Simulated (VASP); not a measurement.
# AlN: deformation potentials

AlN, F-43m (no. 216), 2 atoms in the cell. LDA, deformation potentials by finite strains; PAW potentials Al, N (LDA set).

Variation: hydrostatic, xx deformation; Step (strain; for the hydrostatic kind the relative change of volume): 0.01; Strains: hydrostatic, xx.

## Input

INCAR.step1:
```
SYSTEM = AlN
ALGO     = Normal         ! electronic algorithm
EDIFF    = 1E-8           ! SCF threshold, eV
EDIFFG   = -0.001         ! ionic threshold
EFERMI   = MIDGAP       
ENCUT    = 520            ! plane-wave cutoff, eV
GGA      = CA             ! functional
IBRION   = 2              ! ionic algorithm
ISIF     = 3              ! what is computed and relaxed
ISMEAR   = 0              ! smearing method
LASPH    = .TRUE.         ! aspherical terms in the spheres
LCHARG   = .FALSE.        ! write CHGCAR
LREAL    = .FALSE.        ! projectors in reciprocal space
LWAVE    = .FALSE.        ! write WAVECAR
NELM     = 100            ! most SCF steps
NSW      = 60             ! ionic steps
PREC     = Accurate       ! precision mode
SIGMA    = 0.01           ! smearing width, eV
```

INCAR.step2, as INCAR.step1 but for:
```
- EDIFFG = -0.001
- IBRION = 2
- ISIF = 3
- NSW = 60
+ ISYM = 0
+ NBANDS = 12
```

INCAR.step3, as INCAR.step2 but for:
```
- ISYM = 0
+ ICORELEVEL = 1
```

INCAR.step5, as INCAR.step3 but for:
```
- ICORELEVEL = 1
- NBANDS = 12
+ EDIFFG = -0.001
+ IBRION = 2
+ ISIF = 2
+ NSW = 40
```

KPOINTS.step1:
```
k-points
0
Gamma
  12 12 12
```

KPOINTS.step2:
```
k-points
0
Gamma
  14 14 14
```

KPOINTS.step3:
```
k-points
0
Gamma
  9 9 9
```

KPOINTS_OPT:
```
Gamma, valence top, conduction bottom
5
Reciprocal
 0.0000000000  0.0000000000  0.0000000000 1
 0.0000000000  0.0000000000  0.0000000000 1
 0.5000000000  0.5000000000  0.0000000000 1
 0.0000000000  0.5000000000  0.5000000000 1
 0.5000000000  0.0000000000  0.5000000000 1
```

POSCAR.step1:
```
AlN
1.0
    0.0000000000      2.1839935596      2.1839935596
    2.1839935596      0.0000000000      2.1839935596
    2.1839935596      2.1839935596      0.0000000000
Al N
1 1
Direct
    0.0000000000      0.0000000000      0.0000000000
    0.2500000000      0.2500000000      0.2500000000
```

POSCAR.step2:
```
Al N
 1.0000000000000000
     0.0000000000000000    2.1733681081059952    2.1733681081059952
     2.1733681081059952    0.0000000000000000    2.1733681081059952
     2.1733681081059952    2.1733681081059952    0.0000000000000000
 Al  N
   1   1
Direct
  0.0000000000000000  0.0000000000000000 -0.0000000000000000
  0.2500000000000000  0.2500000000000000  0.2500000000000000
```

POSCAR.step3:
```
Al N
 1.0000000000000000
     0.0000000000000000    2.1661356086082288    2.1661356086082288
     2.1661356086082288    0.0000000000000000    2.1661356086082288
     2.1661356086082288    2.1661356086082288    0.0000000000000000
 Al  N
   1   1
Direct
  0.0000000000000000  0.0000000000000000 -0.0000000000000000
  0.2500000000000000  0.2500000000000000  0.2500000000000000
```

POSCAR.step4:
```
Al N
 1.0000000000000000
     0.0000000000000000    2.1806247561606553    2.1806247561606553
     2.1806247561606553    0.0000000000000000    2.1806247561606553
     2.1806247561606553    2.1806247561606553    0.0000000000000000
 Al  N
   1   1
Direct
  0.0000000000000000  0.0000000000000000 -0.0000000000000000
  0.2500000000000000  0.2500000000000000  0.2500000000000000
```

POSCAR.step5:
```
Al N
 1.0000000000000000
     0.0000000000000000    2.1733681081059952    2.1733681081059952
     2.1516344270249355    0.0000000000000000    2.1733681081059952
     2.1516344270249355    2.1733681081059952    0.0000000000000000
 Al  N
   1   1
Direct
  0.0000000000000000  0.0000000000000000  0.0000000000000000
  0.2500000000000000  0.2500000000000000  0.2500000000000000
```

POSCAR.step6:
```
Al N
   1.00000000000000
     0.0000000000000000    2.1733681081059952    2.1733681081059952
     2.1516344270249355    0.0000000000000000    2.1733681081059952
     2.1516344270249355    2.1733681081059952    0.0000000000000000
  Al              N
     1     1
Direct
     0.0000000000000000    0.0000000000000000    0.0000000000000000
     0.2500000000000000    0.2500000000000000    0.2500000000000000
```

POSCAR.step7:
```
Al N
 1.0000000000000000
     0.0000000000000000    2.1733681081059952    2.1733681081059952
     2.1951017891870550    0.0000000000000000    2.1733681081059952
     2.1951017891870550    2.1733681081059952    0.0000000000000000
 Al  N
   1   1
Direct
  0.0000000000000000  0.0000000000000000 -0.0000000000000000
  0.2500000000000000  0.2500000000000000  0.2500000000000000
```

POSCAR.step8:
```
Al N
   1.00000000000000
     0.0000000000000000    2.1733681081059952    2.1733681081059952
     2.1951017891870550    0.0000000000000000    2.1733681081059952
     2.1951017891870550    2.1733681081059952    0.0000000000000000
  Al              N
     1     1
Direct
     0.0000000000000000    0.0000000000000000    0.0000000000000000
     0.2500000000000000    0.2500000000000000    0.2500000000000000
```

Commands (each step's output is kept before the next begins):
```
cat potpaw_LDA.64/Al/POTCAR potpaw_LDA.64/N/POTCAR > POTCAR
cp INCAR.step1 INCAR
cp KPOINTS.step1 KPOINTS
cp POSCAR.step1 POSCAR
mpirun -np 2 vasp_std > vasp.out
cp CONTCAR POSCAR
cp INCAR.step2 INCAR
cp KPOINTS.step2 KPOINTS
cp POSCAR.step2 POSCAR
mpirun -np 2 vasp_std > vasp.out
cp INCAR.step3 INCAR
cp KPOINTS.step3 KPOINTS
cp POSCAR.step3 POSCAR
mpirun -np 2 vasp_std > vasp.out
cp POSCAR.step4 POSCAR
mpirun -np 2 vasp_std > vasp.out
cp INCAR.step5 INCAR
cp POSCAR.step5 POSCAR
mpirun -np 2 vasp_std > vasp.out
cp INCAR.step3 INCAR
cp POSCAR.step6 POSCAR
mpirun -np 2 vasp_std > vasp.out
cp INCAR.step5 INCAR
cp POSCAR.step7 POSCAR
mpirun -np 2 vasp_std > vasp.out
cp INCAR.step3 INCAR
cp POSCAR.step8 POSCAR
mpirun -np 2 vasp_std > vasp.out
```

## Result

- Gap deformation potential per relative change of volume (eV): -0.42
- The same for the direct gap at Gamma per relative change of volume (eV): -8.99
- Gap deformation potential per strain xx, mean over the states that are equal without strain (eV): -0.42

Shift of the valence top, mean over its states that are equal at rest, against the deepest core levels (eV):

| k point | per relative change of volume | per strain xx |
|---|---|---|
| 0.000 0.000 0.000 | 6.17 | 6.18 |

Shift of the conduction bottom, mean over its states that are equal at rest, against the deepest core levels (eV):

| k point | per relative change of volume | per strain xx |
|---|---|---|
| 0.500 0.500 0.000 | 5.75 | 4.14 |
| 0.000 0.500 0.500 | 5.75 | 8.98 |
| 0.500 0.000 0.500 | 5.75 | 4.14 |

Limits: Shifts of single edges take the deepest core levels as the reference, which a strain moves a little too.

VASP 6.6.1 took 171 s on 2 cores (Intel Xeon 6975P-C (Granite Rapids)), a shared host.
